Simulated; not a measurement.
LuP as a honeycomb monolayer was relaxed with 5 functionals, cell and atoms free, the symmetry of the start kept (meshes: PBE 6×6×1, r2SCAN 6×6×1, PBEsol 6×6×1, LDA 6×6×1, HSE06 6×6×1). (Calculated; spin-unpolarised; the phase may be known or hypothetical.)

The PBEsol result:
```
Lu P
1.0
     4.43249    0.00000    0.00000
    -2.21625    3.83865    0.00000
     0.00000    0.00000   24.60000
Lu P
1 1
Direct
  0.33333 0.66667 0.33329
  0.66667 0.33333 0.33337
```
The sheet repeats along a and b alone.

In-plane lattice: a = 4.432 Å, b = 4.432 Å, γ = 120.0°; thickness between the outer nuclei 0.00 Å. Lu has 3 P at 2.56 Å; P has 3 Lu at 2.56 Å.

**Question.** How does the cell change with LDA?

**Answer.** a = 4.395 Å; the area differs by -1.7 % from PBEsol's. Lu is surrounded by 3 P at 2.54 Å; P is surrounded by 3 Lu at 2.54 Å.

**Question.** What lattice does PBE give?

**Answer.** a = 4.475 Å; the area differs by +1.9 % from PBEsol's. Around Lu lie 3 P at 2.58 Å; around P lie 3 Lu at 2.58 Å.

**Question.** Held at the r2SCAN cell, what mean stress do LDA and PBE find, and does its sign point to their own minimum?

**Answer.** Yes. LDA -1.19 N/m, and its relaxed area is -2.8 % from r2SCAN's; PBE +0.32 N/m, and its relaxed area is +0.7 % from r2SCAN's. Compression counts positive, so a positive stress asks for a larger cell.

Timing: 7 timed runs behind this (inputs of 2 atoms) needed 3.8 to 51 s of wall time each (median 5.5 s), on 2 threads of AMD EPYC 7R13 (Zen 3), plus one NVIDIA H100 GPU for 5 of the runs. For example: LDA single point, 3.8 s on 2 threads; HSE06 relaxation, 51 s on one NVIDIA H100 GPU, with 2 threads. This isn't a like-for-like benchmark. The hosts were shared with other jobs. The program was a development build.
